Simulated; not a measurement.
**Structure relaxation of Sn2Ir**

These are results of DFT PBE, scalar-relativistic, plane waves, PAW, not measurements. Cutoff 420 eV, Γ-centred k mesh, Gaussian smearing, no spin polarisation in the final step.

The start puts Sn2Ir on the anatase structure type (I4_1/amd, No. 141), with Ir in place of Ti, Sn in place of O, at a guessed volume.

```
Sn Ir
1.0
    -2.34859    2.34859    5.90343
     2.34859   -2.34859    5.90343
     2.34859    2.34859   -5.90343
Sn Ir
4 2
Direct
  0.20660 0.20660 0.00000
  0.95660 0.45660 0.50000
  0.54340 0.04340 0.50000
  0.79340 0.79340 0.00000
  0.00000 0.00000 0.00000
  0.75000 0.25000 0.50000
```

Steps on the 6×6×6 mesh (6 atoms). 9 of 9 steps are shown, and the free energy counts from the last. Trial steps that were taken back and renewals of the plane-wave basis can be among the rows.

| step | ΔF (meV/atom) | V (Å³/atom) | P (GPa) | largest force component (eV/Å) |
| --- | --- | --- | --- | --- |
| 1 | 732.5 | 21.71 | 43.61 | 2.313 |
| 2 | 162.9 | 24.72 | 15.31 | 0.407 |
| 3 | 32.8 | 26.93 | 5.26 | 0.094 |
| 4 | 12.9 | 28.31 | 1.36 | 0.092 |
| 5 | 8.6 | 28.58 | -0.08 | 0.042 |
| 6 | 8.4 | 28.61 | 0.02 | 0.011 |
| 7 | 0.5 | 28.61 | 0.36 | 0.009 |
| 8 | 0.1 | 28.78 | 0.03 | 0.003 |
| 9 | 0.0 | 28.78 | 0.03 | 0.002 |

A final relaxation ran on a 10×10×10 mesh. The relaxed crystal, I4_1/amd (No. 141):

Space group I4_1/amd:1 (No. 141). a = 5.068 Å, b = 5.068 Å, c = 13.392 Å, α = 90.00°, β = 90.00°, γ = 90.00°
| atom | site | symmetry | x | y | z |
| --- | --- | --- | --- | --- | --- |
| Sn | 8e | 2mm. | 0.0000 | 0.0000 | 0.2047 |
| Ir | 4a | -4m2 | 0.0000 | 0.0000 | 0.0000 |

```json
{
  "Volume per atom": "28.66 Å³",
  "Density": "8.30 g/cm³",
  "Energy over the elements": "-0.04 eV/atom",
  "Gap on the 10×10×10 mesh": "0 eV (a metal)"
}
```

The zero of energy is the elements' standard structures at the same level; no fitted shifts are applied.

The final run used a 10×10×10 mesh on its 6-atom cell and 0.10 eV smearing. For metals, differences of a few meV/atom aren't resolved. Spin–orbit coupling is left out.

Symmetry constrained the relaxation, so the result can be a saddle point.

Cost: 3 runs of about 4.7 core-minutes in all, on Intel Xeon Platinum 8375C (Ice Lake) (shared hosts).